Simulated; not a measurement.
# C (diamond type): a relaxation

Aim: a sound relaxation of C (diamond type). The structure is shown as the input types it.

Program: an electronic-structure code. Level of theory: Kohn-Sham DFT, with the functional, basis and potentials that each input names (as first typed). These are calculated values, not measurements.

### Step 1. The starting structure

Symmetry: Fd-3m, No. 227, cubic system. The conventional cell has a = 3.573 Å, b = 3.573 Å, c = 3.573 Å, α = 90.00°, β = 90.00°, γ = 90.00°. C (site symmetry -43m) has 4 C at 1.55 Å as nearest neighbours.

Structure file:

```cif
data_structure
_symmetry_space_group_name_H-M 'Fd-3m:1'
_symmetry_Int_Tables_number 227
_cell_length_a 3.5726
_cell_length_b 3.5726
_cell_length_c 3.5726
_cell_angle_alpha 90.000
_cell_angle_beta 90.000
_cell_angle_gamma 90.000
_cell_volume 45.60
loop_
_atom_site_label
_atom_site_type_symbol
_atom_site_symmetry_multiplicity
_atom_site_Wyckoff_symbol
_atom_site_fract_x
_atom_site_fract_y
_atom_site_fract_z
_atom_site_occupancy
C1 C 8 b 0.00000 0.50000 0.00000 1
```

### Step 2. The calculation

Input file input.yaml:

```yaml
crystal:
  lattice:
    - [0.0, 1.7863159877, 1.7863159877]
    - [1.7863159877, 0.0, 1.7863159877]
    - [1.7863159877, 1.7863159877, 0.0]
  atoms:
    - { symbol: C, position: [-0.125, -0.125, -0.125] }
    - { symbol: C, position: [0.125, 0.125, 0.125] }
kpoints:
  mp_grid: { grid: [16, 16, 16] }
scf:
  occupations: { method: fermi_dirac, width: 0.02 }
  max_iter: 80
hamiltonian:
  xc: pbesol
  pseudopotentials: { kind: paw }
  hubbard: { sites: [{ species: C, l: p, u_eff: 20.0 }] }
output:
  forces: true
  stress: true
relax:
  f_tol: 0.005
  max_steps: 40
  cell: {}
```

Launch:

```bash
dft run input.yaml --threads 2 --pin off --max-ram 4096MiB --backend cpu --events-out ev --progress --plain --runs-dir out
```

What happens when this is run?

This run ends as converged. That alone doesn't make the input a sound one.

In the input, hamiltonian.hubbard.sites is [{species: C, l: p, u_eff: 20.0}]. The U is far outside the few eV that correlated shells need; it reshapes the shell's occupations.

To check: delete hamiltonian.hubbard.sites.

Timing: of two timed runs behind this (inputs of 2 atoms), the shorter took 3.4 s of wall time and the longer 5.6 s, on 2 threads of Arm Neoverse V2. The hosts were shared, and the program was a development build.
